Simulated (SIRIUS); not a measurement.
SnGe under changes of volume

One of the cells (24.905 Å³/atom); the others are scaled copies at fixed shape and fractional positions:

```
Sn Ge
1.0
     0.00000    2.92031    2.92031
     2.92031    0.00000    2.92031
     2.92031    2.92031    0.00000
Sn Ge
1 1
Direct
  0.50000 0.50000 0.50000
  0.00000 0.00000 0.00000
```

The cell was built by a generator and needn't be a form met in nature.

- Program: SIRIUS 7.10.0
- Functional: PBE
- Potentials or basis: PseudoDojo 0.4.1 PBE standard (scalar relativistic)
- Cutoff: 1078 eV
- Density cutoff: 4311 eV
- k mesh: 8 × 8 × 8
- Occupations: fermi-dirac, width 0.05 eV
- Spin: no spin polarisation

```tsv
volume (Å³/atom)	energy over the lowest point (meV/atom)	pressure (GPa)
22.952	16.68	4.2
23.440	6.29	2.7
23.928	0.36	1.3
24.905	0.00	-1.0
25.393	4.74	-2.0
25.882	?	?
```

What does the run at 25.882 Å³/atom give?

Energy over the lowest point 12.27 meV/atom; pressure -2.8 GPa.

Worked out: A Birch-Murnaghan fit of order 3 (a polynomial in V^(-2/3)) to the other rows has its minimum at 24.43 Å³/atom with B0 = V·E''(V) = 58 GPa and B' = 4.8. It gives 12.30 meV/atom at 25.882 Å³/atom, against the run's 12.27, and -dE/dV = -2.9 GPa, against -2.8.

Energies are extrapolated to zero smearing.

Run times: 6 timed runs behind this (PBE single point; inputs of 2 atoms) took 85 to 90 s of wall time each (median 88 s), on one thread of Arm Neoverse N1. The hosts were shared with other jobs.
